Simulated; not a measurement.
# NaGdS2 (NaFeO2 type): exact exchange against the cheap answer (a further series)

Aim: see how the gap and pressure of NaGdS2 (NaFeO2 type) move with the amount and range of exact exchange, and what each run costs.

Computed with an electronic-structure code (DFT at several levels, plane waves, PAW, unless a step's input says otherwise).

2 further runs of the same task are left out: 2 set aside as unsound or not needed.

### 1 The system as given

It takes space group R-3m (No. 166, trigonal). The conventional cell has a = 4.018 Å, b = 4.018 Å, c = 19.874 Å, α = 90.00°, β = 90.00°, γ = 120.00°. Na (site symmetry -3m) is surrounded by 6 S at 2.93 Å. Gd (site symmetry -3m) has 6 S at 2.78 Å as nearest neighbours. Around S (site symmetry 3m) lie 3 Gd at 2.78 Å and 3 Na at 2.93 Å.

Coordinates:

```cif
data_structure
_symmetry_space_group_name_H-M 'R-3m:H'
_symmetry_Int_Tables_number 166
_cell_length_a 4.0180
_cell_length_b 4.0180
_cell_length_c 19.8744
_cell_angle_alpha 90.000
_cell_angle_beta 90.000
_cell_angle_gamma 120.000
_cell_volume 277.87
loop_
_atom_site_label
_atom_site_type_symbol
_atom_site_symmetry_multiplicity
_atom_site_Wyckoff_symbol
_atom_site_fract_x
_atom_site_fract_y
_atom_site_fract_z
_atom_site_occupancy
Na1 Na 3 b 0.66667 0.33333 0.83333 1
Gd1 Gd 3 a 0.00000 0.00000 0.00000 1
S1 S 6 c 0.33333 0.66667 0.92300 1
```

An earlier run on this cell at PBE+U (U_eff = 6 eV on Gd 4f) gave 0.87 GPa at 23.156 Å³/atom (8×8×8 mesh), gap on the mesh 1.94 eV, moments in the atoms' spheres Gd 6.98 μB.

All runs below keep this geometry.

Levels to run, all on a 4×4×4 mesh: HSE06 form (screening 0.4 Å⁻¹); PBE0 + D4; r²SCAN0 form (fraction 0.15). Hardware: 4 threads of Arm Neoverse V1, shared host.

An earlier series ran PBE with U = 6 eV on Gd 4f on this mesh: volume 23.156 Å³/atom, pressure 0.95 GPa, gap on the mesh 1.94 eV, moments in the atoms' spheres Gd 6.98 μB.

### 2 HSE06 form (screening 0.4 Å⁻¹)

Input file input.yaml:

```yaml
crystal:
  lattice:
    - [2.0089878997, 1.1598897047, 6.624798002]
    - [-2.0089878997, 1.1598897047, 6.624798002]
    - [0.0, -2.3197794094, 6.624798002]
  atoms:
    - { symbol: Na, position: [0.5, 0.5, 0.5] }
    - { symbol: Gd, position: [0.0, 0.0, 0.0], spin: 7.68 }
    - { symbol: S, position: [0.2563294065, 0.2563294065, 0.2563294065] }
    - { symbol: S, position: [0.7436705935, 0.7436705935, 0.7436705935] }
basis:
  ecutwfc: 420
  ecutrho_ratio: 4
kpoints:
  mp_grid: { grid: [4, 4, 4] }
hamiltonian:
  xc: { preset: hse06, exx: { coeff: 0.25, omega: 0.4 } }
scf:
  occupations: { method: gaussian, width: 0.05 }
  n_extra_bands: 16
output:
  forces: true
  stress: true
  eigenvalues: true
  populations: true
  hubbard: { sites: [{ species: Gd, l: f }] }
  dos: { projected: true, de: 0.02 }
magnetization:
  spin_polarized: true
checkpoint:
  read: start.run
  write: ck
  compress: false
  write_wavefunctions: false
  write_every: 100000
```

start.run holds the state of a PBE+U run on this cell.

Command:

```console
$ dft run input.yaml --threads 4 --pin off --max-ram 6144MiB --backend cpu --events-out ev --progress --plain --runs-dir out
```

Log:

```text
Warning: output.stress: scf.convergence.dr2_threshold = 1e-7 eV (the SCF's general default) is looser than the 4e-10 eV advised for a printed stress (1e-10 eV for each atom of the cell: 4). What an SCF threshold leaves in a stress goes as its square root, and in the free energy as the threshold itself, and one threshold admits the most on a small cell: of the crystals measured, under no hybrid functional and no lock of the moments, on runs that ended without the residual-converged pass, on stresses that held no estimate of that error, the worst erred by over 100 MPa in a component at 1e-7 eV an atom and by under 5 at 1e-10. Set scf.convergence.dr2_threshold to 4e-10 eV or tighter. The threshold is an SCF's pass mark: one that does not reach it within its budget of iterations ends unconverged, or closes short of it on a stop that the run arms, and scf.convergence.dr2_threshold's page says what that costs each kind of run
Warning: output.stress: scf.exx.energy_threshold = 1e-6 eV is looser than the 4e-8 eV advised for a stress under a hybrid functional (1e-8 eV for each atom of the cell: 4). Every SCF of the exchange loop can meet its threshold on dr2 while the loop round them stops early: no threshold on dr2 bounds what that leaves in the stress. Set scf.exx.energy_threshold to 4e-8 eV or tighter. The threshold is the loop's pass mark: a loop that does not reach it within its budget of cycles ends unconverged, and scf.exx.energy_threshold's page has the law
Warning: checkpoint.read: hamiltonian.xc differs: saved pbe, current {"exchange":"pbe","correlation":"pbe","exx":{"coeff":0.25,"omega":0.4}}; the SCF iterates under this deck's functional from the saved state
Warning: checkpoint.read: the saved state's DFT+U term is not this run's: `term`: saved present, current none. As far as this difference goes, the run starts from the state without its orbitals and occupation matrices. It converges under its own deck, and can end on the saved state's solution where another lies lower in energy: compare its result with that of a run that reads no state
Warning: RAYON_NUM_THREADS=4 ignored (pool sized by the plan → 4); use --threads N
basis.fft_grid_basis auto: the FFT boxes are laid along the combinations [[1, 0, -1], [0, 1, -1], [0, 0, 1]] of the cell's own vectors, 4.018, 4.018 and 7.019 Å long. The dense box has 27×27×48 points. Along the cell's own vectors, as sized, it would have 48×48×48, 3.16 times as many. Of the 12 symmetry operations that the crystal satisfies within crystal.symmetry.tolerance (time reversal apart; of a slab, those that keep its plane) the dense box along the cell's own vectors carries 12, and the one as laid loses 8 of those. basis.fft_grid_basis: typed keeps the cell's own vectors: state it where this run's energies or levels are differenced outside the engine with another run's, or held beside a run that keeps those vectors.
Gd: projections on atomic orbitals take those of the free atom [Kr 4d10] 4f7 5s2 5p6 5d1 6s2, of charge +0.00 (hamiltonian.pseudopotentials.projection_atoms); the dataset's partial waves leave at most 2.5e-4 of an orbital's norm unspanned inside its sphere
scf.n_extra_bands = 16 over 20 filled bands (N_el = 39.0): the run solves 36 bands
Engine: dft, aarch64-unknown-linux-gnu
Pseudopotentials: kind: paw
Pseudopotential: Na, paw, valence charge 9, recommended cutoff 420 eV (normal), Na.paw
Pseudopotential: Gd, paw, valence charge 18, recommended cutoff 420 eV (normal), Gd.paw
Pseudopotential: S, paw, valence charge 6, recommended cutoff 420 eV (normal), S.paw
Functional definition: unnamed
  parameter a_1 = 0.25
  parameter omega_1 = 0.4/angstrom
  exchange = pbe_x + (-a_1)*pbe_x_sr(omega_1) + a_1*exact_x_sr(omega_1)
  correlation = pbe_c
Crystal: 4 atoms, lattice volume = 92.623 Å³
Basis set: ecut = 420 eV, 1799 PW (Γ), FFT grids on a1−a3, a2−a3, a3, exchange–correlation on 54×54×96 points (8 copies of the dense FFT grid, shifted against one another)
Bands: 36, of which v1, the nominal top of the filled ones, is band 20 counted from 1 (19 counted from 0)
Symmetry: 12 space group operations
Space group: R-3m (ITA 166), of the structure as read, at distance tolerance 4.5e-5 Å
Magnetic group: BNS 166.97 (UNI 1327), of the structure as read, at distance tolerance 4.5e-5 Å
k-points: 13 of 64
Non-local potential: Na, projectors of the file, l = 0: 3, l = 1: 2, l = 2: 1
Non-local potential: Gd, projectors of the file, l = 0: 3, l = 1: 2, l = 2: 2, l = 3: 3
Non-local potential: S, projectors of the file, l = 0: 2, l = 1: 2, l = 2: 2
PAW form: soft (Blöchl's): semilocal exchange-correlation on the pseudo side does not see the compensation charge
PAW frozen core: Na, regenerated for the run's functional, and the local potential with it (the file was generated under x = pbe(κ = 0.804, μ = 0.2195149727645171), c = pbe(β = 0.06672455060314922))
PAW frozen core: Gd, regenerated for the run's functional, and the local potential with it (the file was generated under x = pbe(κ = 0.804, μ = 0.2195149727645171), c = pbe(β = 0.06672455060314922))
PAW frozen core: S, regenerated for the run's functional, and the local potential with it (the file was generated under x = pbe(κ = 0.804, μ = 0.2195149727645171), c = pbe(β = 0.06672455060314922))
PAW one-centre angular grid: Na, 110 points (default); XC on 96 Gauss nodes
PAW one-centre angular grid: Gd, 590 points (default); XC on 96 Gauss nodes
PAW one-centre angular grid: S, 110 points (default); XC on 64 Gauss nodes
Initial density: read from a saved state, or passed on in memory by an earlier SCF of this step, an earlier step, the calling program or the single point that the run made first
Starting moments: Σ|m| = 7.68 μB on 1 of 4 sites; this step starts from the density that it was given
Initial wavefunctions: pseudopotential atomic-orbital guess
Functional: x = pbe(κ = 0.804, μ = 0.2195149727645171) + 0.25 (exact − pbe) at short range (hse, ω = 0.4 Å⁻¹), c = pbe(β = 0.06672455060314922)
Exchange kernel: α = 0.2500, screened, ω = 0.4000 Å⁻¹, Wigner–Seitz truncation, v(0) = 282.7360 eV·Å³, q-mesh 4×4×4, nearest image of the exchange supercell L = 16.07 Å, pair-density grid 24×24×45, without the augmentation charges, whose exchange is taken in its separable form by FFT convolution over the k-point mesh (the finest that the files' search goes to), smooth part of the exact exchange by density-matrix convolution
Frozen-core exchange: fock
iter 1 solved again at ethr=3.66e-5 eV; its pass at ethr=1.00e-1 eV (dr2=1.43e-2 eV) is discarded
SCF iter   1: F=—  HF=-12634.283613 eV  |F-HF|=—  |Δ(HF+E_count)|=         —  Δρ=5.18e-3 (↑5.18e-3 ↓2.27e-3)  dr2=2.67e-2  dr2_m=3.42e-3  M=7.000 μB ∫|m|=7.137 μB  β_m=0.30  ethr=3.66e-5  ⟨swp⟩=5.2  Hψ=5097  notcnv=0
eigensolver tolerance schedule calibrated: the retry pair's looser diagonalisation under-reported the residual by θ = 0.40 (0.12/decade); ethr = c·dr2/N_el runs at the constant in force after the calibration composes with the one it found (an armed cap, an earlier calibration), c = 7.5e-2
preconditioner: auto → none  [insulator: Δε(μ)=2.503 eV  Ē_g=12.450 eV  σ=0.050 eV  W_gap=1.00  n_scr=22 (ndim 8)  ℏωp=18.5 eV  f_vac=0.011  D(μ)=0.00/eV (n_scr^D=0)]
SCF iter   2: F=—  HF=-12634.289825 eV  |F-HF|=—  |Δ(HF+E_count)|=   6.21e-3  Δρ=2.92e-3 (↑2.92e-3 ↓1.66e-3)  dr2=9.86e-3  dr2_m=1.85e-3  M=7.000 μB ∫|m|=7.155 μB  β_m=0.43  ethr=3.66e-5  ⟨swp⟩=3.3  Hψ=2332  notcnv=0
SCF iter   3: F=—  HF=-12634.284437 eV  |F-HF|=—  |Δ(HF+E_count)|=   5.39e-3  Δρ=7.46e-4 (↑6.81e-4 ↓7.46e-4)  dr2=4.23e-3  dr2_m=6.56e-5  M=7.000 μB ∫|m|=7.163 μB  β_m=0.41  ethr=1.88e-5  ⟨swp⟩=3.5  Hψ=2477  notcnv=0
iter 4 solved again at ethr=4.02e-7 eV; its pass at ethr=7.75e-6 eV (dr2=2.10e-4 eV) is discarded
SCF iter   4: F=—  HF=-12634.283194 eV  |F-HF|=—  |Δ(HF+E_count)|=   1.24e-3  Δρ=4.12e-4 (↑3.34e-4 ↓4.12e-4)  dr2=2.15e-4  dr2_m=3.20e-5  M=7.000 μB ∫|m|=7.161 μB  β_m=0.45  ethr=4.02e-7  ⟨swp⟩=3.0  Hψ=3046  notcnv=0
SCF iter   5: F=—  HF=-12634.283154 eV  |F-HF|=—  |Δ(HF+E_count)|=   4.04e-5  Δρ=2.03e-4 (↑2.03e-4 ↓1.69e-4)  dr2=5.49e-5  dr2_m=1.29e-5  M=7.000 μB ∫|m|=7.160 μB  β_m=0.57  ethr=3.99e-7  ⟨swp⟩=3.5  Hψ=1855  notcnv=0
SCF iter   6: F=-12634.283151 eV  HF=-12634.283154 eV  |F-HF|=3.22e-6  |Δ(HF+E_count)|=   1.97e-7  Δρ=5.91e-5 (↑5.91e-5 ↓4.24e-5)  dr2=6.37e-6  dr2_m=1.04e-6  M=7.000 μB ∫|m|=7.160 μB  ethr=1.03e-7  ⟨swp⟩=3.2  Hψ=1710  notcnv=0
SCF 1 stopped early in 6 iterations: F = -12634.283151 eV  dr2 = 6.37e-6
  Residual-converged pass: ⟨swp⟩=3.8  Hψ=2295  notcnv=0  max |occ|·‖R‖ = 6.5e-6 eV (tolerance 6.7e-6 eV)  dr2=6.66e-6  dr2_m=1.16e-6  dr2_onsite=2.00e-6  max |Δocc| = 3.2e-279
hybrid outer 1: dexx = +2.898e-2 eV, tail = 3.33e-4 eV
Initial density: handed on by an earlier stage of this run
Initial wavefunctions: those handed on with the density
Exchange kernel: α = 0.2500, screened, ω = 0.4000 Å⁻¹, Wigner–Seitz truncation, v(0) = 282.7360 eV·Å³, q-mesh 4×4×4, nearest image of the exchange supercell L = 16.07 Å, pair-density grid 24×24×45, without the augmentation charges, whose exchange is taken in its separable form by FFT convolution over the k-point mesh (the finest that the files' search goes to), smooth part of the exact exchange by density-matrix convolution
Frozen-core exchange: fock
SCF iter   1: F=—  HF=-12634.280786 eV  |F-HF|=—  |Δ(HF+E_count)|=         —  Δρ=9.87e-5 (↑3.18e-5 ↓9.87e-5)  dr2=2.89e-5  dr2_m=1.62e-6  M=7.000 μB ∫|m|=7.156 μB  β_m=0.30  ethr=4.27e-6  ⟨swp⟩=3.2  Hψ=2085  notcnv=0
preconditioner: auto → none  [insulator: Δε(μ)=2.504 eV  Ē_g=12.452 eV  σ=0.050 eV  W_gap=1.00  n_scr=22 (ndim 8)  ℏωp=18.5 eV  f_vac=0.015  D(μ)=0.00/eV (n_scr^D=0)]
SCF iter   2: F=—  HF=-12634.280786 eV  |F-HF|=—  |Δ(HF+E_count)|=   5.85e-7  Δρ=6.47e-5 (↑3.62e-5 ↓6.47e-5)  dr2=3.70e-6  dr2_m=1.26e-6  M=7.000 μB ∫|m|=7.155 μB  β_m=0.35  ethr=7.20e-8  ⟨swp⟩=3.2  Hψ=1582  notcnv=0
SCF iter   3: F=—  HF=-12634.280787 eV  |F-HF|=—  |Δ(HF+E_count)|=   7.68e-7  Δρ=3.67e-5 (↑2.96e-5 ↓3.67e-5)  dr2=9.06e-7  dr2_m=5.91e-7  M=7.000 μB ∫|m|=7.155 μB  β_m=0.50  ethr=9.25e-9  ⟨swp⟩=3.6  Hψ=1649  notcnv=0
SCF iter   4: F=—  HF=-12634.280787 eV  |F-HF|=—  |Δ(HF+E_count)|=   5.11e-7  Δρ=1.81e-5 (↑7.64e-6 ↓1.81e-5)  dr2=2.94e-7  dr2_m=1.15e-7  M=7.000 μB ∫|m|=7.155 μB  β_m=0.55  ethr=2.30e-9  ⟨swp⟩=3.3  Hψ=2020  notcnv=0
SCF iter   5: F=—  HF=-12634.280787 eV  |F-HF|=—  |Δ(HF+E_count)|=   1.06e-7  Δρ=4.00e-6 (↑4.00e-6 ↓3.07e-6)  dr2=1.49e-8  dr2_m=9.07e-9  M=7.000 μB ∫|m|=7.154 μB  β_m=0.61  ethr=7.49e-10  ⟨swp⟩=3.6  Hψ=1836  notcnv=0  defer=1
SCF iter   6: F=—  HF=-12634.280787 eV  |F-HF|=—  |Δ(HF+E_count)|=   1.07e-8  Δρ=1.78e-6 (↑1.24e-6 ↓1.78e-6)  dr2=2.02e-9  dr2_m=1.82e-9  M=7.000 μB ∫|m|=7.154 μB  β_m=0.65  ethr=3.77e-11  ⟨swp⟩=4.0  Hψ=2551  notcnv=0
SCF iter   7: F=—  HF=-12634.280787 eV  |F-HF|=—  |Δ(HF+E_count)|=   2.58e-9  Δρ=5.30e-7 (↑5.30e-7 ↓5.11e-7)  dr2=1.39e-10  dr2_m=1.96e-10  M=7.000 μB ∫|m|=7.154 μB  β_m=0.65  ethr=5.07e-12  ⟨swp⟩=3.6  Hψ=1884  notcnv=0  defer=1
SCF iter   8: F=-12634.280787 eV  HF=-12634.280787 eV  |F-HF|=1.27e-11  |Δ(HF+E_count)|=  2.58e-10  Δρ=1.49e-7 (↑1.42e-7 ↓1.49e-7)  dr2=9.03e-12  dr2_m=1.60e-11  M=7.000 μB ∫|m|=7.154 μB  ethr=1.00e-12  ⟨swp⟩=3.5  Hψ=1803  notcnv=0
SCF 2 converged in 8 iterations: F = -12634.280787 eV  dr2 = 9.03e-12
  Residual-converged pass: ⟨swp⟩=2.8  Hψ=1540  notcnv=0  max |occ|·‖R‖ = 2.7e-7 eV (tolerance 2.7e-7 eV)  dr2=9.65e-12  dr2_m=1.63e-11  dr2_onsite=3.66e-12  max |Δocc| = 3.7e-283
hybrid outer 2: dexx = +6.472e-6 eV, tail = 1.18e-7 eV, Δε = 1.03e-2 eV (about 2.95e-4 eV left of the loop's levels), ΔF = 1.40e-2 eV/Å (tail 4.72e-3)
Exchange kernel: α = 0.2500, screened, ω = 0.4000 Å⁻¹, Wigner–Seitz truncation, v(0) = 282.7360 eV·Å³, q-mesh 4×4×4, nearest image of the exchange supercell L = 16.07 Å, pair-density grid 24×24×45, without the augmentation charges, whose exchange is taken in its separable form by FFT convolution over the k-point mesh (the finest that the files' search goes to), smooth part of the exact exchange by density-matrix convolution
Frozen-core exchange: fock
SCF iter   1: F=—  HF=-12634.280787 eV  |F-HF|=—  |Δ(HF+E_count)|=         —  Δρ=1.04e-6 (↑9.02e-7 ↓1.04e-6)  dr2=4.16e-9  dr2_m=4.30e-10  M=7.000 μB ∫|m|=7.154 μB  β_m=0.30  ethr=1.52e-9  ⟨swp⟩=4.6  Hψ=2077  notcnv=0
preconditioner: auto → none  [insulator: Δε(μ)=2.508 eV  Ē_g=12.452 eV  σ=0.050 eV  W_gap=1.00  n_scr=22 (ndim 8)  ℏωp=18.5 eV  f_vac=0.015  D(μ)=0.00/eV (n_scr^D=0)]
SCF iter   2: F=—  HF=-12634.280787 eV  |F-HF|=—  |Δ(HF+E_count)|=  6.33e-10  Δρ=7.25e-7 (↑6.47e-7 ↓7.25e-7)  dr2=1.39e-10  dr2_m=3.47e-10  M=7.000 μB ∫|m|=7.154 μB  β_m=0.36  ethr=1.05e-11  ⟨swp⟩=3.8  Hψ=1832  notcnv=0
SCF iter   3: F=—  HF=-12634.280787 eV  |F-HF|=—  |Δ(HF+E_count)|=  2.80e-10  Δρ=4.72e-7 (↑3.83e-7 ↓4.72e-7)  dr2=4.67e-11  dr2_m=1.42e-10  M=7.000 μB ∫|m|=7.154 μB  β_m=0.55  ethr=1.00e-12  ⟨swp⟩=3.5  Hψ=1578  notcnv=0
SCF iter   4: F=-12634.280787 eV  HF=-12634.280787 eV  |F-HF|=7.82e-11  |Δ(HF+E_count)|=  1.64e-10  Δρ=2.03e-7 (↑2.03e-7 ↓1.16e-7)  dr2=1.09e-10  dr2_m=1.67e-11  M=7.000 μB ∫|m|=7.154 μB  ethr=1.00e-12  ⟨swp⟩=2.7  Hψ=1511  notcnv=0
SCF 3 converged in 4 iterations: F = -12634.280787 eV  dr2 = 1.09e-10
  Residual-converged pass: ⟨swp⟩=3.1  Hψ=1678  notcnv=0  max |occ|·‖R‖ = 2.6e-7 eV (tolerance 2.7e-7 eV)  dr2=1.13e-10  dr2_m=1.75e-11  dr2_onsite=1.02e-11  max |Δocc| = 2.2e-285
hybrid outer 3: dexx = +1.049e-9 eV, tail = 3.02e-10 eV, Δε = 1.49e-4 eV (about 1.45e-5 eV left of the loop's levels), ΔF = 2.53e-4 eV/Å (tail 1.27e-4)
this state was not tested for a lower state beside it, because the functional holds exact exchange (a hybrid, or Hartree-Fock), whose exchange loop this test does not read (fock_operator); the stability check (scf.self_checks: high) cannot read this state: a pseudopotential is PAW: the check reads norm-conserving sets alone
hybrid SCF converged: 3 outer / 18 inner (+0 warm-up), last move |dexx| = 1.05e-9 eV, tail = 3.02e-10 eV
Magnetization: 7.0000 μB (23.0000 up, 16.0000 down)
Absolute magnetization: 7.1543 μB (∫|ρ↑−ρ↓|, with the PAW one-centre terms)
Spin contamination: 0.0108 ħ² per cell (⟨S²⟩ above its minimum at these occupations)
Per-site moments (μB) at R_I (Å): [(-0.002060613057226788, 1.2066505815961497), (6.986320442137372, 1.1463879074587222), (-0.031493386255793926, 1.1463879074587222), (-0.03149338625579436, 1.1463879074587224)]
Free energy (F): -12634.280787 eV
Frozen-core exchange: fock
Harris-Foulkes:  -12634.280787 eV  (|F-HF|=7.82e-11)
Internal energy: -12634.280787 eV  (E = F + TS)
E sigma→0 (E₀):  -12634.280787 eV
Fermi energy:    7.372221 eV
--- Per-component energies (eV) ---
  E_band       = -344.990583
  E_kinetic    = 737.258006
  E_local      = -4002.146909  (includes V_loc(G=0)·N_el)
  E_nonlocal   = 458.420250
  E_hartree    = 1580.775253
  E_xc         = -387.170888
  E_vxc        = -393.756084  (∫ρ·V_xc dr)
  E_exx        = -110.584986  (= α·E_x^exact, valence–valence)
  E_paw        = -7886.240921  (= ΣΔE_a)
  E_vpaw       = -85.146658  (= ΣTr[D̂ρ^β])
  E_aug_tail   = -0.000023  (compensation charges beyond the density's cutoff)
  E_ewald      = -3024.769483
  E_core_change = 0.178914  (= ΣΔE_core)
  E_smearing   = -0.000000  (= −TS)
  E_closure    = 0.000000  (closes the sum)
  Σ components = -12634.280787   (vs F -12634.280787, Δ=0.00e0)
--- Forces (eV/Å), atoms counted from 1 ---
  atom   1  Na     0.00000000     0.00000000    -0.00000000
  atom   2  Gd    -0.00000000     0.00000000    -0.00000000
  atom   3  S      0.00000000    -0.00000000     0.06246676
  atom   4  S      0.00000000     0.00000000    -0.06246676
  max |Σ_I F_I| component: 6.94e-18 eV/Å
--- Stress (GPa, compression-positive) ---
        0.419834       0.000000       0.000000
        0.000000       0.419834       0.000000
        0.000000       0.000000       0.231604
  P = ⅓ Tr σ = 0.3571 GPa (3.571 kbar)
--- Band table (eV; the first three rows and the last of 26) ---
  k-point 0 ↑: bands = ["-48.2060", "-40.3457", "-18.4036", "-18.3937", "-18.3937", "-16.6308", "-16.4329", "-16.4329", "-6.4219", "-5.4153", "0.1161", "0.1161", "0.1415", "0.1542", "0.1682", "0.1682", "0.2015", "2.6087", "4.2362", "4.2362", "6.0427", "6.1185", "6.1185", "9.9218", "9.9218", "10.4605", "10.6669", "12.1140", "12.4138", "12.4138", "15.7762", "15.7762", "16.1780", "17.5986", "18.5527", "18.5527"]
  k-point 1 ↑: bands = ["-48.2058", "-40.3394", "-18.4015", "-18.4008", "-18.3953", "-16.5985", "-16.5784", "-16.4631", "-6.0019", "-5.5171", "0.1341", "0.1347", "0.1452", "0.1560", "0.1624", "0.1656", "0.1772", "3.2354", "3.9030", "4.2751", "4.3779", "5.5888", "5.7426", "9.5035", "10.9888", "11.0069", "11.7339", "12.5212", "12.9936", "13.7345", "15.3920", "15.6998", "16.8514", "17.4079", "17.6886", "17.9929"]
  k-point 2 ↑: bands = ["-48.2055", "-40.3330", "-18.4085", "-18.3989", "-18.3970", "-16.7312", "-16.5512", "-16.4930", "-5.8041", "-5.3536", "0.1261", "0.1445", "0.1533", "0.1596", "0.1720", "0.1751", "0.1923", "2.8435", "3.9299", "4.0689", "4.3215", "5.0120", "5.4270", "9.1355", "11.8450", "11.9377", "12.9190", "12.9801", "13.3027", "14.0283", "14.3649", "15.6823", "15.7418", "17.1318", "18.0226", "18.7206"]
  k-point 12 ↓: bands = ["-48.2072", "-37.0145", "-18.4046", "-18.3947", "-18.3947", "-14.2631", "-13.9664", "-13.9664", "-6.2537", "-5.5499", "3.5938", "4.4038", "4.4367", "4.4367", "5.7391", "5.7391", "10.7102", "10.7102", "10.7115", "10.9942", "11.3280", "11.3280", "11.5239", "11.5433", "11.6239", "11.6239", "12.6127", "13.0836", "13.1360", "13.1360", "14.1268", "16.2513", "16.2513", "18.6081", "18.6081", "19.2290"]
--- Löwdin populations: 4 sites ---
  site symbol       q [e]    m [muB]
     0     Na      8.3158    -0.0023
     1     Gd     17.2824     7.0675
     2      S      6.6530    -0.0357
     3      S      6.6530    -0.0357
  spilling = 0.002456 (of n_electrons = 39.000000)
--- Occupation matrices: 1 shell (Löwdin-built; ε = 2.00e-2, provisional) ---
  Gd1 f_4F: site group D3d (-3m)
  Gd1 f_4F up     Tr n = 6.9957  λ = 0.999 0.999 0.999 0.999 0.999 0.999 0.999  [7× z3 0.14 (T1u 0.43) Eu(0.57)]
  Gd1 f_4F dn     Tr n = 0.0534  λ = 0.000 0.004 0.004 0.005 0.012 0.012 0.016  [7× z3 0.14 (T1u 0.43) Eu(0.57)]
  Tr n, λ and their labels are of the run-group-symmetrised matrices; stabiliser: 12 of 24 elements of G0×{1,Θ} (closed), max defect 4.3e-15 at τ = 4.2e-3
```

Run time: 49 s. Hardware: 4 threads of Arm Neoverse V1, shared host; peak memory 1.6 GiB.

In short: volume 23.156 Å³/atom, pressure 0.36 GPa, mesh gap 2.51 eV, moments in the atoms' spheres Gd 6.99 μB.

States per cell in windows of 1 eV (zero at the valence-band top), total and by projection:

```csv
from,to,up,down,Gd 4f,S 3p,Gd 5d
-7,-6,0.05,0.00,0.05,0.00,0.00
-6,-5,6.95,0.00,6.92,0.02,0.00
-5,-4,0.00,0.00,0.00,0.00,0.00
-4,-3,0.38,0.24,0.00,0.42,0.10
-3,-2,1.61,1.71,0.01,2.49,0.46
-2,-1,2.45,2.57,0.02,4.02,0.80
-1,0,1.56,1.48,0.04,2.84,0.09
0,1,0.00,0.00,0.00,0.00,0.00
1,2,0.00,0.00,0.00,0.00,0.00
2,3,0.05,0.00,0.00,0.00,0.04
3,4,0.89,0.65,0.06,0.13,1.19
4,5,1.13,1.81,0.80,0.20,1.55
5,6,1.39,6.55,5.54,0.19,1.41
```

The projection uses the shells of the potentials' files: it has no valence p orbitals on Na, Gd, so such weight is missing from the shares.

How the shells are filled (orbitals counted by the eigenvalues of the occupation matrices):

```csv
shell,channel,electrons,over 0.8,0.2 to 0.8,under 0.2
Gd 4f (atom 2),up,7.00,7,0,0
Gd 4f (atom 2),down,0.05,0,0,7
```

(Part 1 of 3 ends here.)
